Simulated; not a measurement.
## MgRe: from a coarse screen to converged energies

Method: DFT PBE, scalar-relativistic, plane waves, PAW. Each cell gets a short relaxation within its symmetry: 420 eV, a coarse mesh through Γ, smearing of 0.2 eV, at most 16 steps to 0.08 eV/Å and 0.8 GPa. No spin polarisation. Energies are free energies per atom, good to about 0.1 eV/atom between metallic cells, end volumes are rough, and groups of ends are read at 0.1 Å.

The best distinct ends for MgRe, in the order of the screen (coordination counts all near atoms (those within 1.25 times the shortest distance at each site; a plus sign parts nearer from farther groups)):

```tsv
cell	form	sites	coordination	k mesh	V (Å³/atom)	ΔF (meV/atom)
1	NaTl (B32) type, Fd-3m	Mg 8a; Re 8b	Mg 8+6, Re 8+6	6×6×6	15.6	0
2	P-6m2	Mg 1a; Re 1d	Mg 12, Re 12	7×7×4	16.1	204
3	Pmmm	Mg 1g; Re 1a	Mg 8, Re 8	8×6×4	17.2	602
```

Each was then relaxed again at the same cutoff on a converged mesh (about 0.25 Å⁻¹ or finer for metals, 0.3 Å⁻¹ for insulators) with narrower smearing and tight tolerances.

Task: What do the converged relaxations give?

Result: The order holds; relative to cell 1, the largest shift is 12 meV/atom, for cell 3.

| cell | k mesh | smearing (eV) | V (Å³/atom) | ΔE (meV/atom) | shift from the screen (meV/atom) | gap on mesh (eV) |
| --- | --- | --- | --- | --- | --- | --- |
| 1 | 10×10×10 | 0.10 | 15.6 | 0 | 0 | 0.00 |
| 2 | 18×18×10 | 0.10 | 16.1 | 208 | 4 | 0.00 |
| 3 | 18×16×10 | 0.10 | 17.2 | 591 | -11 | 0.00 |

Energies count from cell 1; meshes are those of each computed cell. The screen's values are free energies at wide smearing, which favour metallic cells; the refined ones are extrapolated to zero smearing.

Even the lowest cell shown lies +0.16 eV/atom against the elements' standard structures at this level. Spin–orbit coupling, which can matter for Re, is left out. Trial moments fell under 0.15 μB along the way in Fd-3m, P-6m2 and Pmmm; another start might hold them. Some structure types and database cells were kept out of the candidates from the start, so a known form may be missing.

Wall-clock times with 2 to 4 atoms in the input, where recorded: PBE single point (3 runs), 14 to 17 s each; PBE cell relaxation (6 runs), 38 s to 2.9 min each. They ran on one thread of Intel Xeon at 2.5 GHz (Skylake/Cascade Lake). Launch command: `dft run input.yaml --threads 1 --pin off --max-ram 2560MiB --backend cpu --events-out ev --progress --plain --runs-dir out`. The times give a sense of scale, and aren't a controlled comparison. The hosts were shared, and the program was a development build.
